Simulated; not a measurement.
WP in the NiAs-type structure

Computed with an electronic-structure code (plane waves, PAW, 420 eV cutoff): PBE, scalar-relativistic, no spin polarisation, Γ-centred 10×10×8 mesh, 0.05 eV Gaussian smearing; PAW files: the program's generated set soft_2.

```xyz
4
Lattice="3.2313 0.0000 0.0000 -1.6156 2.7984 0.0000 0.0000 0.0000 6.4700" Properties=species:S:1:pos:R:3 pbc="T T T"
W     0.0000    0.0000    0.0000
W     0.0000    0.0000    3.2350
P     0.0000    1.8656    1.6175
P     1.6156    0.9328    4.8525
```

The start was a prototype's sites filled with these elements. The Crystallography Open Database lists the compound in space group Pnma, so this is a trial structure.

The geometry was relaxed with PBE and stays fixed; the gap of the first row includes a band path, the others are on their meshes. A negative pressure means that the level wants a smaller cell.

```csv
level,k-mesh,gap (eV),P (GPa),rough cost (core-min)
PBE,10×10×8,metal,0.0,–
HSE06,8×8×4,metal,-6.8,2.6
PBE with spin–orbit coupling,10×10×8,metal,-0.1,1.2
r²SCAN,"10×10×8, 500 eV",metal,-3.4,0.4
```

Task: What do the gap and the pressure become under LDA (10×10×8)?

Result: Gap zero (metallic), pressure -10.4 GPa; cost roughly 10 core-seconds.

Task: Give the gap and the pressure for PBEsol (10×10×8).

Result: Gap zero (metallic), pressure -6.6 GPa; cost roughly 10 core-seconds.

**Reading the ladder.**

To first order a pressure P at this geometry moves the equilibrium volume by ΔV/V ≈ P/B0, with B0 = 235 GPa from PBE's equation of state: r²SCAN −3.41/234.9 = −1.4 %, about 14.4 Å³/atom; PBEsol −6.58/234.9 = −2.8 %, about 14.2 Å³/atom; LDA −10.44/234.9 = −4.4 %, about 14.0 Å³/atom; HSE06 −6.77/234.9 = −2.9 %, about 14.2 Å³/atom (from 14.63). These are estimates, not relaxations.

The pressures rise from LDA over PBEsol to PBE. The gradient terms favour an uneven density and so weaken the binding; PBEsol's are smaller than PBE's, and LDA has none.

The hybrid's mesh is coarser. The hybrid's pressure is less tightly converged. Pressures are a third of the stress tensor's trace; costs are rough, on shared cores.
